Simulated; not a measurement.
All numbers below come from DFT PBE, scalar-relativistic, plane waves, PAW. Settings: cutoff 420 eV, Γ-centred meshes spaced at most about 0.3 Å⁻¹, and about 0.25 Å⁻¹ or finer for metals (2π included), Gaussian smearing. Cells run with spin keep no moment; the others have no spin polarisation.

All energies are static (0 K, no zero-point motion).

Two forms of Ta3TiN4 were relaxed alike.

A. Space group Pm-3m (No. 221), cubic, a = 4.380 Å. Ti has 6 N at 2.19 Å and 12 Ta at 3.10 Å; around Ta lie 6 N at 2.19 Å, 4 Ti at 3.10 Å and 8 Ta at 3.10 Å; N on a site of symmetry 4/mmm has 2 Ti at 2.19 Å and 4 Ta at 2.19 Å; N on a site of symmetry m-3m is surrounded by 6 Ta at 2.19 Å.

B. Space group P-6m2 (No. 187), hexagonal, a = 2.943 Å, c = 11.383 Å. Around Ti lie 6 N at 2.20 Å, 2 Ta at 2.79 Å and 6 Ti at 2.94 Å; Ta on a site of symmetry -6m2 has 6 N at 2.23 Å and 8 Ta at 2.90–2.94 Å; around Ta on a site of symmetry 3m lie 6 N at 2.20–2.24 Å, 1 Ti at 2.79 Å and 7 Ta at 2.90–2.94 Å; N on its first site has 6 Ta at 2.23–2.24 Å; N on its second site has 3 Ti at 2.20 Å and 3 Ta at 2.20 Å.

Question: Which form is favoured at zero pressure, and by what margin per atom?

Answer: B is lower, by 122 meV/atom. A has Ti and Ta ordered on rock salt sites, space group Pm-3m (No. 221), 10.5 Å³/atom and no gap on its mesh; B has Ti and Ta ordered on tungsten carbide sites, space group P-6m2 (No. 187), 10.7 Å³/atom and no gap. Both come from invented guesses. Shaken at random and relaxed again, B came back. Checks on B: no imaginary mode on a 3×3×1 q mesh.

These runs have no spin–orbit coupling, which can matter for Ta. Cells without such a test can be saddle points.
